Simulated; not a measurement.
# Self-consistent states of Sr₂NiMoO₆ in the elpasolite structure

All numbers are calculated (PBE+U, U_eff = 4.0 eV (Dudarev form) on Ni d, fully localised double counting, scalar-relativistic datasets, 420 eV, PAW set soft_2, 4×4×4 mesh, Gaussian smearing of 0.05 eV) with a plane-wave PAW code.

```yaml
crystal:
  lattice:
    - [0.00000, 3.93900, 3.93900]
    - [3.93900, 0.00000, 3.93900]
    - [3.93900, 3.93900, 0.00000]
  atoms:
    - { symbol: Sr, position: [0.25000, 0.25000, 0.25000] }
    - { symbol: Sr, position: [0.75000, 0.75000, 0.75000] }
    - { symbol: Ni, position: [0.50000, 0.50000, 0.50000] }
    - { symbol: Mo, position: [0.00000, 0.00000, 0.00000] }
    - { symbol: O, position: [0.75500, 0.24500, 0.24500] }
    - { symbol: O, position: [0.24500, 0.75500, 0.75500] }
    - { symbol: O, position: [0.24500, 0.75500, 0.24500] }
    - { symbol: O, position: [0.75500, 0.24500, 0.75500] }
    - { symbol: O, position: [0.24500, 0.24500, 0.75500] }
    - { symbol: O, position: [0.75500, 0.75500, 0.24500] }
```

The cell is an idealised prototype at the compound's measured volume; the real structure may be a distorted variant.

Cell and atoms stay fixed, and the cell was started in 11 ways, without spin–orbit coupling. The starts were built for 8 d electrons on Ni, a formal count that the converged states needn't keep. Starting moments of the plain starts: Ni3 2.00 μB (atoms counted from 1).

Energies count from the lowest free state found; constrained states (a lock kept on the moments, or spin off) can lie above or below free ones. A natural orbital (eigenvector of a shell's occupation matrix) is counted as filled above 0.75 (0.9 in a metal) and as partly filled from 0.35 up to that; ↑ and ↓ are the spin channels.

```csv
state,reached from,ΔE (meV/atom),gap (eV),P (GPa),cell spin moment (μB),site spin moments (μB),shell filling,Hubbard energy (eV/cell),flags
1,"from atoms, default search; random orbitals: random mixtures, one electron more (draw 7); random orbitals: pairs of harmonics, high spin (draw 3); 6 more",0.0,1.65,2.5,2.00,Ni 1.65,"Ni 5↑ 3↓, 8.26 e",0.74,–
2,"random orbitals: single harmonics, high spin (draw 1); random orbitals: single harmonics, high spin (draw 6)",262.1,metal,8.6,2.00,Ni 1.73; Mo -0.05,"Ni 5↑ 3↓, 8.10 e",0.69,mesh too coarse for this metal
```

The lowest free state (state 1) has 8 d electrons in filled orbitals, 2 of them unpaired, the high-spin filling, a gap of 1.65 eV and a whole-number cell moment of 2 μB, as a collinear insulator must have. Its natural occupations are Ni3 spin up: 0.99 0.99 0.99 0.99 0.99; Ni3 spin down: 0.17 0.17 0.99 0.99 0.99. Since all bands are wholly filled or empty, the fractional occupations (0.17) come from mixing of the shell with the neighbours' orbitals (covalency), not from partly filled bands. The Hubbard potential on a natural orbital is U(½ − λ), so on Ni3 an orbital at λ = 0.99 is pushed 3.3 eV below one at λ = 0.17 of the same spin (U × 0.81). The gap is 1.65 eV; it is smaller, since bands have width and a band edge can belong to other orbitals than these. The crystal field splits d orbitals too, which this count leaves out.

State 2 lies 262.1 meV/atom higher, or 2.62 eV per cell. It has no gap on the mesh (a metal), yet a whole-number cell moment of 2 μB, as a half-metal would have; natural occupations Ni3 spin up: 0.99 0.99 0.99 1.00 1.00; Ni3 spin down: 0.12 0.12 0.92 0.98 0.99. With J = 0 the Hubbard energy is (U/2) Σ λ(1 − λ), a penalty on fractional natural occupations. The sums Σ λ(1 − λ) over the cell's shells are 0.37 for state 1 and 0.35 for state 2, which at U/2 = 2.00 eV give 0.74 and 0.69 eV per cell. Of the difference of 2.62 eV per cell, the Hubbard term gives -0.04 eV and all other terms 2.66 eV, so the Hubbard term itself makes little of it, though U shapes both states. The other terms are taken on each state's own density, so they aren't the result of a run without U.

With one Ni ion in the cell, Ni moments can't oppose each other.

In the lowest free state the fixed cell carries a pressure of 2.5 GPa and forces up to 0.78 eV/Å; relaxing would change energies and could change the order of close states.

The lowest state found needn't be the ground state of this level of theory. For metallic states the mesh is coarse, so energy differences carry some meV/atom. Spin–orbit coupling is left out. U is one value of a scan, not fitted to this compound, so the states needn't resemble the real material's. Where a metal has almost no states within the smearing of the Fermi level on this mesh, its moment and stress follow whole counts of k-points and would move on a finer mesh. Gaps are Kohn–Sham gaps over the k-mesh alone and may be smaller between its points.

Cost: 11 timed runs behind this (inputs of 10 atoms) took 4.4 to 36 s of wall time each (median 6.8 s), on 8 threads of Arm Neoverse N1. Launch command: `dft run input.yaml --threads 8 --pin off --max-ram 12288MiB --backend cpu --events-out ev --progress --plain --runs-dir out`. The hosts were shared, so the times are rough. The program was a development build.
